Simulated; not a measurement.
CuI (wurtzite), relaxed with r2SCAN in a plane-wave code. The symmetry is P6_3mc (No. 186, hexagonal); a = 4.246 Å, c = 7.001 Å in the conventional setting, 27.33 Å³ an atom. Cu is surrounded by 4 I at 2.60–2.61 Å; I is surrounded by 4 Cu at 2.60–2.61 Å.

The axes x, y and z are those of this cell:
```yaml
crystal:
  lattice:
    - [4.24646, 0.00000, 0.00000]
    - [-2.12323, 3.67754, 0.00000]
    - [0.00000, 0.00000, 7.00056]
  atoms:
    - { symbol: Cu, position: [0.33333, 0.66667, 0.00154] }
    - { symbol: Cu, position: [0.66667, 0.33333, 0.50154] }
    - { symbol: I, position: [0.33333, 0.66667, 0.37346] }
    - { symbol: I, position: [0.66667, 0.33333, 0.87346] }
```

Unstrained: The PBE gap is direct at Γ: 1.212 eV. r2SCAN gives a direct gap of 1.715 eV at Γ. Meshes: PBE 12×12×4, r2SCAN 12×12×4. Strains are changes of length per length. After each strain the atoms were relaxed again with r2SCAN within the symmetry that the strain leaves, so tilts or polar shifts that break it weren't tested; points keep the names that they have in the unstrained zone. Spin-unpolarised throughout. Whether this structure exists isn't addressed.

**Question.** For epitaxial -2.0 % in the xy plane, how far does the free direction move, and what happens to the gap?

**Answer.** The normal strain at zero normal stress is +1.43 %, 0.71 of the in-plane strain with the sign turned. PBE: the gap goes from 1.212 to 1.226 eV (+0.014 eV); with r2SCAN the top three valence levels at Γ, grouped 2+1 from the top over 79 meV, become 2+1 over 135 meV. r2SCAN: the gap goes from 1.715 to 1.732 eV (+0.017 eV).

**Question.** Apply uniaxial +1.5 % along z, other directions held. How far does the gap move, against the unstrained cell?

**Answer.** PBE: the gap goes from 1.212 to 1.150 eV (-0.062 eV); with r2SCAN the top three valence levels at Γ, grouped 2+1 from the top over 79 meV, become 2+1 over 93 meV. r2SCAN: the gap goes from 1.715 to 1.649 eV (-0.066 eV). The r2SCAN energy rises by 1.5 meV an atom.

**Question.** Apply uniaxial +2.5 % along x, other directions held. How far does the gap move, against the unstrained cell?

**Answer.** PBE: the gap goes from 1.212 to 1.138 eV (-0.074 eV); with r2SCAN the top three valence levels at Γ, grouped 2+1 from the top over 79 meV, become 1+1+1 over 79 meV. r2SCAN: the gap goes from 1.715 to 1.637 eV (-0.078 eV). The r2SCAN energy rises by 3.4 meV an atom.

Spin-orbit coupling is left out, which matters wherever the heavy atoms make up the band edges.

The splittings at Γ are without spin-orbit coupling, which regroups them where it is of like size or larger.

Wall times with 4 atoms in the input: PBE single point (4 runs), 27 to 62 s each; r2SCAN single point (4 runs), 52 s to 2.2 min each. They ran on 2 threads (processor not recorded). Launch command: `dft run input.yaml --threads 2 --pin off --max-ram 2211MiB --backend cpu --events-out ev --progress --plain --runs-dir out`. The times give a sense of scale, and aren't a controlled comparison. The program was a development build.
